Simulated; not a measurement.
**GeSi: the cell at several levels of theory**

Aim: relax GeSi in the zincblende structure with PBE, r2SCAN, PBEsol, LDA and HSE06 and see how far the functionals disagree on the cell. This is a trial cell built on a prototype, not taken from a measured structure, and it needn't be the compound's ground state.

Code: an electronic-structure code. PAW datasets, plane waves, zero pressure. All values are calculated for a non-magnetic cell, which may be hypothetical.

### Step 1. The structure to begin with

This is the cell as the run starts from it, not yet at rest; its lengths are not the crystal's.

It is cubic, F-43m (No. 216); a = 5.312 Å in the conventional setting, 18.73 Å³ an atom. Ge has 4 Si at 2.30 Å; Si has 4 Ge at 2.30 Å.

Structure file:

```cif
data_structure
_symmetry_space_group_name_H-M 'P 1'
_symmetry_Int_Tables_number 1
_cell_length_a 3.7560
_cell_length_b 3.7560
_cell_length_c 3.7560
_cell_angle_alpha 60.000
_cell_angle_beta 60.000
_cell_angle_gamma 60.000
_cell_volume 37.47
loop_
_atom_site_label
_atom_site_type_symbol
_atom_site_fract_x
_atom_site_fract_y
_atom_site_fract_z
_atom_site_occupancy
Ge1 Ge 0.00000 0.00000 0.00000 1
Si1 Si 0.25000 0.25000 0.25000 1
```

### Step 2. Relaxation with PBE

Contents of input.yaml:

```yaml
crystal:
  lattice:
    - [0.0, 2.6559267083, 2.6559267083]
    - [2.6559267083, 0.0, 2.6559267083]
    - [2.6559267083, 2.6559267083, 0.0]
  atoms:
    - { symbol: Ge, position: [0.0, 0.0, 0.0] }
    - { symbol: Si, position: [0.25, 0.25, 0.25] }
kpoints:
  mp_grid: { grid: [8, 8, 8] }
hamiltonian:
  xc: pbe
scf:
  occupations: { method: fermi_dirac, width: 0.02 }
relax:
  f_tol: 0.005
  cell: {}
```

Standard output:

```text
Warning: RAYON_NUM_THREADS=2 ignored (pool sized by the plan → 2); use --threads N
Engine: dft, aarch64-unknown-linux-gnu
Pseudopotentials: kind: paw
Pseudopotential: Ge, paw, valence charge 14, recommended cutoff 420 eV (normal), Ge.paw
Pseudopotential: Si, paw, valence charge 4, recommended cutoff 420 eV (normal), Si.paw
Functional definition: PBE
  parameter kappa = 0.804
  parameter beta = 0.06672455060314922
  exchange = pbe_x(kappa = kappa, mu = beta*pi^2/3)
  correlation = pbe_c(beta = beta)
Crystal: 2 atoms, lattice volume = 37.470 Å³
Basis set: ecut = 420 eV, 725 PW (Γ), exchange–correlation on 54×54×54 points (8 copies of the dense FFT grid, shifted against one another)
Bands: 13, of which v1, the nominal top of the filled ones, is band 9 counted from 1 (8 counted from 0)
Symmetry: 24 space group operations
Space group: F-43m (ITA 216), of the structure as read, at distance tolerance 3.3e-5 Å
k-points: 29 of 512 (time reversal used)
Non-local potential: Ge, projectors of the file, l = 0: 2, l = 1: 2, l = 2: 3, l = 3: 1
Non-local potential: Si, projectors of the file, l = 0: 2, l = 1: 2, l = 2: 2
PAW form: soft (Blöchl's): semilocal exchange-correlation on the pseudo side does not see the compensation charge
PAW one-centre angular grid: Ge, 590 points (default); XC on 64 Gauss nodes
PAW one-centre angular grid: Si, 110 points (default); XC on 64 Gauss nodes
Initial density: superposition of atomic densities (neutral atoms: chi_scale 0, normalization atom), corrected by the library's trained network
Initial wavefunctions: pseudopotential atomic-orbital guess
Functional: x = pbe(κ = 0.804, μ = 0.2195149727645171), c = pbe(β = 0.06672455060314922)
SCF iter   1: F=—  HF=-4930.448214 eV  |F-HF|=—  |Δ(HF+E_count)|=         —  Δρ=1.16e-3  dr2=8.61e-4  ethr=1.77e-3  ⟨swp⟩=6.0  Hψ=2409  notcnv=0
preconditioner: auto → none  [insulator: Δε(μ)=0.358 eV  Ē_g=20.747 eV  σ=0.020 eV  W_gap=1.00  n_scr=14 (ndim 8)  ℏωp=25.7 eV  f_vac=0.000  D(μ)=0.00/eV (n_scr^D=0)  ε∞_Penn≈2.5]
SCF iter   2: F=—  HF=-4930.447672 eV  |F-HF|=—  |Δ(HF+E_count)|=   5.41e-4  Δρ=8.70e-4  dr2=1.34e-4  ethr=4.78e-6  ⟨swp⟩=2.2  Hψ=888  notcnv=0
SCF iter   3: F=—  HF=-4930.447642 eV  |F-HF|=—  |Δ(HF+E_count)|=   3.06e-5  Δρ=2.39e-4  dr2=1.68e-5  ethr=7.46e-7  ⟨swp⟩=2.0  Hψ=522  notcnv=0
SCF iter   4: F=—  HF=-4930.447644 eV  |F-HF|=—  |Δ(HF+E_count)|=   2.64e-6  Δρ=7.59e-5  dr2=1.48e-6  ethr=9.31e-8  ⟨swp⟩=2.9  Hψ=629  notcnv=0
iter 5 did not close the SCF: its close was put off for the readings that it lacked (scf_convergence_deferred on its scf_iter line)
SCF iter   5: F=-4930.447645 eV  HF=-4930.447645 eV  |F-HF|=1.67e-8  |Δ(HF+E_count)|=   6.83e-7  Δρ=1.77e-5  dr2=4.81e-8  ethr=8.20e-9  ⟨swp⟩=2.6  Hψ=612  notcnv=0
SCF iter   6: F=-4930.447645 eV  HF=-4930.447645 eV  |F-HF|=3.23e-9  |Δ(HF+E_count)|=   5.98e-8  Δρ=3.77e-6  dr2=2.53e-9  ethr=2.67e-10  ⟨swp⟩=2.0  Hψ=1299  notcnv=0
SCF 1 converged in 6 iterations: F = -4930.447645 eV  dr2 = 2.53e-9
relax step   1: F+E_penalty+E_count = -4930.44764515 eV  Δ(F+E_penalty+E_count) = +0.000e0 eV  max|allowed force component| = 2.868e-16 eV/Å  Δτ_max = 0.0000 Å  P = +16.686 GPa  Ω = 37.470 Å³  (6 SCF iters, dr2 threshold 1.00e-7 eV, accepted)
Crystal: 2 atoms, lattice volume = 41.828 Å³
Basis set: ecut = 420 eV, 869 PW (Γ), exchange–correlation on 54×54×54 points (8 copies of the dense FFT grid, shifted against one another)
Initial density: handed on by an earlier stage of this run
Initial wavefunctions: those handed on with the density
iter 1 solved again at ethr=1.00e-4 eV; its pass at ethr=3.10e-3 eV (dr2=1.81e-2 eV) is discarded
SCF iter   1: F=—  HF=-4930.712431 eV  |F-HF|=—  |Δ(HF+E_count)|=         —  Δρ=5.72e-3  dr2=1.82e-2  ethr=1.00e-4  ⟨swp⟩=1.1  Hψ=2782  notcnv=0
preconditioner: auto → none  [insulator: Δε(μ)=0.552 eV  Ē_g=20.281 eV  σ=0.020 eV  W_gap=1.00  n_scr=14 (ndim 8)  ℏωp=24.4 eV  f_vac=0.018  D(μ)=0.00/eV (n_scr^D=0)  ε∞_Penn≈2.4]
SCF iter   2: F=—  HF=-4930.710973 eV  |F-HF|=—  |Δ(HF+E_count)|=   1.46e-3  Δρ=2.55e-3  dr2=3.26e-3  ethr=1.00e-4  ⟨swp⟩=2.0  Hψ=493  notcnv=0
SCF iter   3: F=—  HF=-4930.711400 eV  |F-HF|=—  |Δ(HF+E_count)|=   4.27e-4  Δρ=3.70e-4  dr2=4.43e-5  ethr=1.81e-5  ⟨swp⟩=2.0  Hψ=609  notcnv=0
SCF iter   4: F=—  HF=-4930.711443 eV  |F-HF|=—  |Δ(HF+E_count)|=   4.37e-5  Δρ=1.32e-4  dr2=5.66e-6  ethr=2.46e-7  ⟨swp⟩=2.0  Hψ=493  notcnv=0
SCF iter   5: F=—  HF=-4930.711449 eV  |F-HF|=—  |Δ(HF+E_count)|=   5.47e-6  Δρ=3.50e-5  dr2=4.48e-7  ethr=3.14e-8  ⟨swp⟩=2.0  Hψ=638  notcnv=0
SCF iter   6: F=-4930.711449 eV  HF=-4930.711449 eV  |F-HF|=2.89e-8  |Δ(HF+E_count)|=   7.15e-8  Δρ=6.97e-6  dr2=2.67e-8  ethr=1.11e-9  ⟨swp⟩=4.1  Hψ=1279  notcnv=0
SCF 2 converged in 6 iterations: F = -4930.711449 eV  dr2 = 2.67e-8
relax step   2: F+E_penalty+E_count = -4930.71144878 eV  Δ(F+E_penalty+E_count) = -2.638e-1 eV  max|allowed force component| = 1.897e-16 eV/Å  Δτ_max = 0.0000 Å  P = +3.913 GPa  Ω = 41.828 Å³  energy of the carried Pulay correction = -8.308e-4 eV  (6 SCF iters, dr2 threshold 2.00e-7 eV, accepted)
Crystal: 2 atoms, lattice volume = 43.372 Å³
iter 1 solved again at ethr=9.99e-6 eV; its pass at ethr=3.10e-3 eV (dr2=1.80e-3 eV) is discarded
SCF iter   1: F=—  HF=-4930.733559 eV  |F-HF|=—  |Δ(HF+E_count)|=         —  Δρ=1.78e-3  dr2=1.82e-3  ethr=9.99e-6  ⟨swp⟩=1.1  Hψ=2715  notcnv=0
preconditioner: auto → none  [insulator: Δε(μ)=0.617 eV  Ē_g=9.588 eV  σ=0.020 eV  W_gap=1.00  n_scr=14 (ndim 8)  ℏωp=15.9 eV  f_vac=0.010  D(μ)=0.00/eV (n_scr^D=0)  ε∞_Penn≈3.8]
SCF iter   2: F=—  HF=-4930.733359 eV  |F-HF|=—  |Δ(HF+E_count)|=   2.00e-4  Δρ=7.89e-4  dr2=3.16e-4  ethr=9.99e-6  ⟨swp⟩=1.0  Hψ=377  notcnv=0
SCF iter   3: F=—  HF=-4930.733389 eV  |F-HF|=—  |Δ(HF+E_count)|=   3.01e-5  Δρ=1.20e-4  dr2=3.50e-6  ethr=1.75e-6  ⟨swp⟩=2.0  Hψ=493  notcnv=0
SCF iter   4: F=—  HF=-4930.733413 eV  |F-HF|=—  |Δ(HF+E_count)|=   2.33e-5  Δρ=3.54e-5  dr2=3.87e-7  ethr=1.11e-9  ⟨swp⟩=5.0  Hψ=1387  notcnv=0
SCF iter   5: F=-4930.733413 eV  HF=-4930.733413 eV  |F-HF|=1.20e-10  |Δ(HF+E_count)|=   5.23e-7  Δρ=7.55e-6  dr2=2.64e-8  ethr=1.11e-9  ⟨swp⟩=4.0  Hψ=1273  notcnv=0
SCF 3 converged in 5 iterations: F = -4930.733413 eV  dr2 = 2.64e-8
relax step   3: F+E_penalty+E_count = -4930.73341308 eV  Δ(F+E_penalty+E_count) = -2.196e-2 eV  max|allowed force component| = 6.939e-17 eV/Å  Δτ_max = 0.0000 Å  P = +0.799 GPa  Ω = 43.372 Å³  energy of the carried Pulay correction = -1.104e-3 eV  (5 SCF iters, dr2 threshold 2.00e-7 eV, accepted)
Crystal: 2 atoms, lattice volume = 43.787 Å³
iter 1 solved again at ethr=7.76e-7 eV; its pass at ethr=3.10e-3 eV (dr2=1.40e-4 eV) is discarded
SCF iter   1: F=—  HF=-4930.734432 eV  |F-HF|=—  |Δ(HF+E_count)|=         —  Δρ=4.61e-4  dr2=1.22e-4  ethr=7.76e-7  ⟨swp⟩=2.0  Hψ=2639  notcnv=0
preconditioner: auto → none  [insulator: Δε(μ)=0.636 eV  Ē_g=9.539 eV  σ=0.020 eV  W_gap=1.00  n_scr=14 (ndim 8)  ℏωp=15.9 eV  f_vac=0.007  D(μ)=0.00/eV (n_scr^D=0)  ε∞_Penn≈3.8]
SCF iter   2: F=—  HF=-4930.734439 eV  |F-HF|=—  |Δ(HF+E_count)|=   6.89e-6  Δρ=2.06e-4  dr2=2.17e-5  ethr=6.79e-7  ⟨swp⟩=1.0  Hψ=377  notcnv=0
SCF iter   3: F=—  HF=-4930.734441 eV  |F-HF|=—  |Δ(HF+E_count)|=   2.33e-6  Δρ=3.42e-5  dr2=2.14e-7  ethr=1.20e-7  ⟨swp⟩=2.0  Hψ=493  notcnv=0
SCF iter   4: F=-4930.734442 eV  HF=-4930.734442 eV  |F-HF|=1.81e-8  |Δ(HF+E_count)|=   1.44e-7  Δρ=1.06e-5  dr2=3.60e-8  ethr=1.11e-9  ⟨swp⟩=4.0  Hψ=1254  notcnv=0
SCF 4 converged in 4 iterations: F = -4930.734442 eV  dr2 = 3.60e-8
relax step   4: F+E_penalty+E_count = -4930.73444156 eV  Δ(F+E_penalty+E_count) = -1.028e-3 eV  max|allowed force component| = 8.789e-17 eV/Å  Δτ_max = 0.0000 Å  P = +0.057 GPa  Ω = 43.787 Å³  energy of the carried Pulay correction = -1.175e-3 eV  (4 SCF iters, dr2 threshold 2.00e-7 eV, accepted)
Crystal: 2 atoms, lattice volume = 43.819 Å³
iter 1 solved again at ethr=5.10e-9 eV; its pass at ethr=3.10e-3 eV (dr2=9.19e-7 eV) is discarded
SCF iter   1: F=—  HF=-4930.734421 eV  |F-HF|=—  |Δ(HF+E_count)|=         —  Δρ=3.87e-5  dr2=8.01e-7  ethr=5.10e-9  ⟨swp⟩=2.0  Hψ=2606  notcnv=0
preconditioner: auto → none  [insulator: Δε(μ)=0.639 eV  Ē_g=9.536 eV  σ=0.020 eV  W_gap=1.00  n_scr=14 (ndim 8)  ℏωp=15.9 eV  f_vac=0.005  D(μ)=0.00/eV (n_scr^D=0)  ε∞_Penn≈3.8]
SCF iter   2: F=—  HF=-4930.734442 eV  |F-HF|=—  |Δ(HF+E_count)|=   2.10e-5  Δρ=1.85e-5  dr2=1.66e-7  ethr=4.45e-9  ⟨swp⟩=1.0  Hψ=381  notcnv=0
SCF iter   3: F=-4930.734442 eV  HF=-4930.734442 eV  |F-HF|=5.04e-9  |Δ(HF+E_count)|=   7.46e-8  Δρ=3.63e-6  dr2=7.46e-9  ethr=4.52e-11  ⟨swp⟩=3.0  Hψ=1508  notcnv=0
SCF 5 converged in 3 iterations: F = -4930.734442 eV  dr2 = 7.46e-9
relax step   5: F+E_penalty+E_count = -4930.73444199 eV  Δ(F+E_penalty+E_count) = -4.266e-7 eV  max|allowed force component| = 7.864e-17 eV/Å  Δτ_max = 0.0000 Å  P = +0.001 GPa  Ω = 43.819 Å³  energy of the carried Pulay correction = -1.181e-3 eV  (3 SCF iters, dr2 threshold 8.14e-9 eV, accepted)
Initial wavefunctions: pseudopotential atomic-orbital guess (no wavefunctions were taken with the density)
iter 1 solved again at ethr=7.31e-7 eV; its pass at ethr=3.10e-3 eV (dr2=1.32e-4 eV) is discarded
SCF iter   1: F=—  HF=-4930.705469 eV  |F-HF|=—  |Δ(HF+E_count)|=         —  Δρ=2.16e-3  dr2=9.39e-5  ethr=7.31e-7  ⟨swp⟩=2.3  Hψ=3318  notcnv=0
preconditioner: auto → none  [insulator: Δε(μ)=0.661 eV  Ē_g=9.543 eV  σ=0.020 eV  W_gap=1.00  n_scr=14 (ndim 8)  ℏωp=15.9 eV  f_vac=0.005  D(μ)=0.00/eV (n_scr^D=0)  ε∞_Penn≈3.8]
SCF iter   2: F=—  HF=-4930.728891 eV  |F-HF|=—  |Δ(HF+E_count)|=   2.34e-2  Δρ=1.08e-3  dr2=1.75e-5  ethr=5.22e-7  ⟨swp⟩=2.0  Hψ=595  notcnv=0
SCF iter   3: F=—  HF=-4930.735024 eV  |F-HF|=—  |Δ(HF+E_count)|=   6.13e-3  Δρ=5.50e-4  dr2=7.91e-6  ethr=9.73e-8  ⟨swp⟩=2.0  Hψ=573  notcnv=0
SCF iter   4: F=—  HF=-4930.737087 eV  |F-HF|=—  |Δ(HF+E_count)|=   2.06e-3  Δρ=6.25e-5  dr2=9.10e-7  ethr=4.39e-8  ⟨swp⟩=2.0  Hψ=646  notcnv=0
SCF iter   5: F=—  HF=-4930.737095 eV  |F-HF|=—  |Δ(HF+E_count)|=   8.52e-6  Δρ=1.18e-5  dr2=4.54e-8  ethr=5.05e-9  ⟨swp⟩=2.0  Hψ=638  notcnv=0
SCF iter   6: F=—  HF=-4930.737095 eV  |F-HF|=—  |Δ(HF+E_count)|=   2.50e-7  Δρ=3.36e-6  dr2=3.37e-9  ethr=2.52e-10  ⟨swp⟩=2.2  Hψ=464  notcnv=0
SCF iter   7: F=—  HF=-4930.737095 eV  |F-HF|=—  |Δ(HF+E_count)|=   2.19e-8  Δρ=6.80e-7  dr2=3.89e-10  ethr=1.87e-11  ⟨swp⟩=2.0  Hψ=493  notcnv=0
SCF iter   8: F=—  HF=-4930.737095 eV  |F-HF|=—  |Δ(HF+E_count)|=  3.03e-10  Δρ=2.17e-7  dr2=4.47e-11  ethr=2.16e-12  ⟨swp⟩=2.1  Hψ=495  notcnv=0
SCF iter   9: F=-4930.737095 eV  HF=-4930.737095 eV  |F-HF|=1.82e-12  |Δ(HF+E_count)|=  1.55e-11  Δρ=3.57e-8  dr2=1.25e-12  ethr=1.00e-12  ⟨swp⟩=5.3  Hψ=1403  notcnv=0
SCF 6 converged in 9 iterations: F = -4930.737095 eV  dr2 = 1.25e-12
relax step   6: F+E_penalty+E_count = -4930.73709538 eV  Δ(F+E_penalty+E_count) = -2.653e-3 eV  max|allowed force component| = 8.211e-17 eV/Å  Δτ_max = 0.0000 Å  P = +0.106 GPa  Ω = 43.819 Å³  stress off target by 1.06e-1 GPa  SCF on the basis re-selected at this cell (its energy is not comparable with the rows above)  (9 SCF iters)
basis re-selected at this cell: Δ(F+E_penalty+E_count) = -2.653e-3 eV, ΔP = +0.104 GPa vs the last step (what re-selecting the basis moved, of the pressure what is left beyond the Pulay correction that the steps carried, after the strain that the cell walked since its last selection, with what the two solves' SCF thresholds leave and, on support functions, any second-order correction that the steps lacked; it is no measure of the basis error at this ecutwfc). This SCF's stress stands 1.06e-1 GPa from its target on what of the cell is left free (relax.cell.stress_tol is 5.00e-2 GPa) and its largest allowed force component is 8.21e-17 eV/Å (relax.f_tol is 5.00e-3 eV/Å): not within both, so this SCF does not close the relaxation
Crystal: 2 atoms, lattice volume = 43.880 Å³
iter 1 solved again at ethr=1.45e-8 eV; its pass at ethr=3.10e-3 eV (dr2=2.61e-6 eV) is discarded
SCF iter   1: F=—  HF=-4930.737087 eV  |F-HF|=—  |Δ(HF+E_count)|=         —  Δρ=6.72e-5  dr2=2.57e-6  ethr=1.45e-8  ⟨swp⟩=2.0  Hψ=2619  notcnv=0
preconditioner: auto → none  [insulator: Δε(μ)=0.641 eV  Ē_g=9.528 eV  σ=0.020 eV  W_gap=1.00  n_scr=14 (ndim 8)  ℏωp=15.9 eV  f_vac=0.003  D(μ)=0.00/eV (n_scr^D=0)  ε∞_Penn≈3.8]
SCF iter   2: F=—  HF=-4930.737107 eV  |F-HF|=—  |Δ(HF+E_count)|=   1.99e-5  Δρ=2.96e-5  dr2=4.45e-7  ethr=1.43e-8  ⟨swp⟩=1.0  Hψ=377  notcnv=0
SCF iter   3: F=-4930.737107 eV  HF=-4930.737107 eV  |F-HF|=2.25e-9  |Δ(HF+E_count)|=   3.44e-8  Δρ=4.45e-6  dr2=4.73e-9  ethr=1.55e-10  ⟨swp⟩=3.0  Hψ=1508  notcnv=0
SCF 7 converged in 3 iterations: F = -4930.737107 eV  dr2 = 4.73e-9
relax step   7: F+E_penalty+E_count = -4930.73710665 eV  Δ(F+E_penalty+E_count) = -1.127e-5 eV  max|allowed force component| = 6.939e-17 eV/Å  Δτ_max = 0.0000 Å  P = +0.002 GPa  Ω = 43.880 Å³  energy of the carried Pulay correction = -9.201e-6 eV  (3 SCF iters, dr2 threshold 2.78e-8 eV, accepted)
iter 1 solved again at ethr=2.70e-7 eV; its pass at ethr=3.10e-3 eV (dr2=4.85e-5 eV) is discarded
SCF iter   1: F=—  HF=-4930.737089 eV  |F-HF|=—  |Δ(HF+E_count)|=         —  Δρ=5.70e-6  dr2=7.33e-9  ethr=2.70e-7  ⟨swp⟩=2.4  Hψ=3321  notcnv=0
eigensolver tolerance schedule: the retry pair's looser diagonalisation over-reported the residual by 6620.31 of it (diagonalisation noise at 1.36 of the residual, at the tolerance the schedule requests for it); recorded, not acted on — ethr = c·dr2/N_el stays at c = 1.0e-1
SCF iter   2: F=—  HF=-4930.737110 eV  |F-HF|=—  |Δ(HF+E_count)|=   2.11e-5  Δρ=2.00e-6  dr2=1.29e-9  ethr=4.07e-11  ⟨swp⟩=3.4  Hψ=877  notcnv=0
SCF iter   3: F=—  HF=-4930.737110 eV  |F-HF|=—  |Δ(HF+E_count)|=  6.57e-10  Δρ=1.08e-6  dr2=3.45e-10  ethr=7.18e-12  ⟨swp⟩=2.0  Hψ=594  notcnv=0
SCF iter   4: F=—  HF=-4930.737110 eV  |F-HF|=—  |Δ(HF+E_count)|=  6.01e-10  Δρ=2.59e-7  dr2=4.99e-11  ethr=1.92e-12  ⟨swp⟩=2.0  Hψ=493  notcnv=0
SCF iter   5: F=-4930.737110 eV  HF=-4930.737110 eV  |F-HF|=3.64e-12  |Δ(HF+E_count)|=  9.09e-13  Δρ=9.93e-8  dr2=2.32e-12  ethr=1.00e-12  ⟨swp⟩=5.7  Hψ=1510  notcnv=0
SCF 8 converged in 5 iterations: F = -4930.737110 eV  dr2 = 2.32e-12
relax step   8: F+E_penalty+E_count = -4930.73711002 eV  Δ(F+E_penalty+E_count) = -3.362e-6 eV  max|allowed force component| = 8.789e-17 eV/Å  Δτ_max = 0.0000 Å  P = +0.002 GPa  Ω = 43.880 Å³  stress off target by 1.91e-3 GPa  SCF on the basis re-selected at this cell (its energy is not comparable with the rows above)  (5 SCF iters)
basis re-selected at this cell: Δ(F+E_penalty+E_count) = -3.362e-6 eV, ΔP = +0.000 GPa vs the last step (what re-selecting the basis moved, of the pressure what is left beyond the Pulay correction that the steps carried, after the strain that the cell walked since its last selection, with what the two solves' SCF thresholds leave and, on support functions, any second-order correction that the steps lacked; it is no measure of the basis error at this ecutwfc). This SCF's stress stands 1.91e-3 GPa from its target on what of the cell is left free (relax.cell.stress_tol is 5.00e-2 GPa) and its largest allowed force component is 8.79e-17 eV/Å (relax.f_tol is 5.00e-3 eV/Å): within both
SCF converged after 5 iterations
Free energy (F): -4930.737110 eV
Harris-Foulkes:  -4930.737110 eV  (|F-HF|=3.64e-12)
Internal energy: -4930.737110 eV  (E = F + TS)
E sigma→0 (E₀):  -4930.737110 eV
Fermi energy:    7.450851 eV
--- Per-component energies (eV) ---
  E_band       = -156.652653
  E_kinetic    = 150.998661
  E_local      = -2670.047237  (includes V_loc(G=0)·N_el)
  E_nonlocal   = 444.689434
  E_hartree    = 1172.424063
  E_xc         = -130.387733
  E_vxc        = -110.885259  (∫ρ·V_xc dr)
  E_paw        = -2533.019573  (= ΣΔE_a)
  E_vpaw       = -316.256797  (= ΣTr[D̂ρ^β])
  E_aug_tail   = 0.000347  (compensation charges beyond the density's cutoff)
  E_ewald      = -1365.395071
  E_smearing   = -0.000000  (= −TS)
  E_closure    = -0.000000  (closes the sum)
  Σ components = -4930.737110   (vs F -4930.737110, Δ=0.00e0)
--- Forces (eV/Å), atoms counted from 1 ---
  atom   1  Ge     0.00000000     0.00000000    -0.00000000
  atom   2  Si    -0.00000000     0.00000000     0.00000000
  max |Σ_I F_I| component: 6.48e-17 eV/Å
--- Stress (GPa, compression-positive) ---
        0.001913       0.000000       0.000000
        0.000000       0.001913       0.000000
        0.000000       0.000000       0.001913
  P = ⅓ Tr σ = 0.0019 GPa (0.019 kbar)
--- Relaxed structure (6 steps of the walk, 6 accepted, 2 SCFs on fresh bases) ---
  F+E_penalty+E_count = -4930.73711002 eV   max|allowed force component| = 8.789e-17 eV/Å   (the final SCF, on the basis selected at the relaxed cell)
  cell:  # Å, volume = 43.8801 Å³
    - [1.0375451301983644e-32, 2.7994924615680175, 2.7994924615680175]
    - [2.7994924615680175, 1.8317862458259647e-32, 2.7994924615680175]
    - [2.7994924615680175, 2.7994924615680175, 3.6622986486437064e-33]
  atoms:
    - { symbol: Ge, position: [-2.8114446325707542e-33, 2.7902945923472232e-33, 2.1406862140530676e-33] }
    - { symbol: Si, position: [0.25, 0.25, 0.25] }
```

Run time: 7.2 s. Hardware: 2 threads of an Arm CPU, shared host; peak memory 0.31 GiB.

The steps:

| step | energy change (meV/atom) | largest force (eV/Å) | pressure (GPa) | volume (Å³/atom) |
| --- | --- | --- | --- | --- |
| 1 | 0.0 | 0.0000 | 16.69 | 18.735 |
| 2 | -131.9 | 0.0000 | 3.91 | 20.914 |
| 3 | -142.9 | 0.0000 | 0.80 | 21.686 |
| 4 | -143.4 | 0.0000 | 0.06 | 21.893 |
| 5 | -143.4 | 0.0000 | 0.00 | 21.910 |
| 6 | -144.7 | 0.0000 | 0.11 | 21.910 |
| 7 | -144.7 | 0.0000 | 0.00 | 21.940 |
| 8 | -144.7 | 0.0000 | 0.00 | 21.940 |

Step 6 solves the same cell on a plane-wave basis chosen anew, so the energy can jump there without a move.

The table lists every geometry solved, with passes on a fresh basis, whose energies don't compare exactly with the rows above.

|  | before | after | change |
| --- | --- | --- | --- |
| a (Å) | 5.312 | 5.599 | +5.41 % |
| volume (Å³/atom) | 18.735 | 21.940 | +17.11 % |
| shortest distance (Å) | 2.300 | 2.424 | +5.41 % |
| space group | F-43m | F-43m | same |

(Part 1 of 3 ends here.)
